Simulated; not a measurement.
**CaO: the cell at several levels of theory**

The task here is to estimate one member of a computed series from the others.

Program: an electronic-structure code. PAW datasets, plane waves, zero pressure. Note: simulated data, non-magnetic, for a generated structure that need not be the stable one.

### Starting point

The sheet's in-plane cell has a = 3.586 Å, b = 3.586 Å (γ = 120.0°), and its outermost atoms lie 0.40 Å apart along the normal. Near Ca stand 3 O at 2.11 Å; near O stand 3 Ca at 2.11 Å.

Structure file:

```
Ca O
1.0
     3.58596    0.00000    0.00000
    -1.79298    3.10553    0.00000
     0.00000    0.00000   16.00000
Ca O
1 1
Direct
  0.33333 0.66667 0.50000
  0.66667 0.33333 0.52500
```
Periodic in the plane only; c spans the vacuum.

Set-up of the first run:

The input, input.yaml:

```yaml
crystal:
  lattice:
    - [3.5859624053, 0.0, 0.0]
    - [-1.7929812026, 3.10553454, 0.0]
    - [0.0, 0.0, 16.0]
  atoms:
    - { symbol: Ca, position: [0.3333333333, 0.6666666667, 0.5] }
    - { symbol: O, position: [0.6666666667, 0.3333333333, 0.525] }
  periodic: [true, true, false]
kpoints:
  mp_grid: { grid: [12, 12, 1] }
hamiltonian:
  xc: pbe
scf:
  occupations: { method: fermi_dirac, width: 0.02 }
relax:
  f_tol: 0.005
  cell: {}
```

Among the steps run: Relaxing with PBE; Relaxing with r2SCAN; Relaxing with PBEsol; Relaxation with LDA; Relaxation with HSE06.

One table of the session follows, with a row left open; its other results are not shown here.

It belongs to the step «The cells side by side». 

```
 level  a (Å)  area (Å²/atom)
   PBE  3.773           6.165
r2SCAN  3.760           6.123
PBEsol  3.737           6.046
   LDA      ?               ?
 HSE06  3.755           6.105
```

Q: Estimate the row for LDA from the others.

**Answer.** a (Å): 3.699; area (Å²/atom): 5.924. In the column «a (Å)» it is the lowest.

In words: The first relaxation changed the area by +10.7 % from the start. LDA gives the smallest cell and PBE the largest; they differ by 4.1 % in area, a mean of 2.0 % in length. The meshes differ: PBE 12×12×1, r2SCAN 12×12×1, PBEsol 12×12×1, LDA 12×12×1, HSE06 6×6×1.

To keep in mind: Warnings in the runs' records: band table not solved further, structure snapped to symmetry, xc potential rough in thin density, slab cell height set.

Wall times with 2 atoms in the input: PBEsol relaxation, 5.4 s; r2SCAN relaxation, 5.6 s; PBE relaxation, 6.3 s; LDA relaxation, 8.5 s; HSE06 relaxation, 49 s. They ran on one NVIDIA H100 GPU, with 2 threads of AMD EPYC 7R13 (Zen 3). Each time covers all that its run computed. The hosts were shared, so the times are rough. The program was a development build.
